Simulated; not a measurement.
## Relaxing LuN in the WC type

First guess:

```yaml
crystal:
  lattice:
    - [3.27449, 0.00000, 0.00000]
    - [-1.63724, 2.83579, 0.00000]
    - [0.00000, 0.00000, 3.20900]
  atoms:
    - { symbol: Lu, position: [0.00000, 0.00000, 0.00000] }
    - { symbol: N, position: [0.33333, 0.66667, 0.50000] }
```

Computed with an electronic-structure code, DFT, PBE, PAW with the program's default frozen-core files, scalar-relativistic.

Cell and atoms relax within the symmetry of the start on a 13×13×11 k mesh with 0.05 eV Fermi–Dirac smearing.

The start is built from a prototype, known or not as a phase of this compound; the cutoff is 420 eV.

No spin–orbit coupling, which matters for the heavy atoms here.

(1) What is the pressure of the first guess?

(2) What does it relax to?

(3) How much energy does the relaxation release?

Answers

(1) -11.16 GPa.

(2) a = 3.270 Å, b = 3.270 Å, c = 2.980 Å, α = 90.00°, β = 90.00°, γ = 120.00° (conventional cell), 13.80 Å³ per atom:
Space group P-6m2 (No. 187). a = 3.270 Å, b = 3.270 Å, c = 2.980 Å, α = 90.00°, β = 90.00°, γ = 120.00°
```
atom  site  symmetry       x       y       z
  Lu    1a      -6m2  0.0000  0.0000  0.0000
   N    1d      -6m2  0.3333  0.6667  0.5000
```

(3) 124 meV/atom.

Run time: the run behind this (2 atoms in its input) needed 63 s (wall time) on one thread of Arm Neoverse V1, with a peak memory of 0.38 GiB. The command was `dft run input.yaml --threads 1 --pin off --max-ram 2048MiB --backend cpu --events-out ev --progress --plain --runs-dir out`. The host was shared, so the time is rough. The program was a development build.
